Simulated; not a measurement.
## Two states of FeP

```yaml
crystal:
  lattice:
    - [4.94492, 2.47246, 2.47246]
    - [2.47246, 4.94492, 2.47246]
    - [2.47246, 2.47246, 4.94492]
  atoms:
    - { symbol: Fe, position: [0.00000, 0.00000, 0.00000] }
    - { symbol: Fe, position: [0.50000, 0.50000, 0.50000] }
    - { symbol: P, position: [0.25000, 0.25000, 0.25000] }
    - { symbol: P, position: [0.75000, 0.75000, 0.75000] }
```

Level: PBE, with U_eff = 6.96 eV on Fe d (all-electron-ortho-atomic projectors); 420 eV; 6×6×6 Γ-centred mesh; fermi-dirac occupations (width 0.0221 eV); the program, fixed geometry.

State A: Fe1 up, Fe2 down (collinear spin). State B: Fe1 up, Fe2 up (collinear spin).

Question: Compare the two self-consistent states.

Answer: State B is lower by 92.6 meV an atom at zero smearing.

| state | free energy (meV/atom) | largest moment in a small sphere (μB) | net moment (μB/cell) | gap on mesh (eV) | pressure (GPa) | largest force (eV/Å) |
| --- | --- | --- | --- | --- | --- | --- |
| A | 92.6 | 3.21 | 0.00 | metal | 11.0 | 0.00 |
| B | 0.0 | 3.31 | 6.18 | metal | 11.9 | 0.20 |

Origin: a known structure type with other elements, at an estimated volume, so it need not be a known compound. Caveats: the state breaks the symmetry of the cell; the k mesh is coarse if the cell is a metal; atoms or cell far from equilibrium.

Time and hardware: of two timed runs behind this (inputs of 4 atoms), the shorter needed 2.5 min of wall time and the longer 8.7 min, on one thread of AMD EPYC 7R43 (Zen 3). Launch command: `dft run input.yaml --threads 1 --pin off --max-ram 2560MiB --backend cpu --events-out ev --progress --plain --runs-dir out`. The hosts were shared, so the times are rough. The program was a development build.
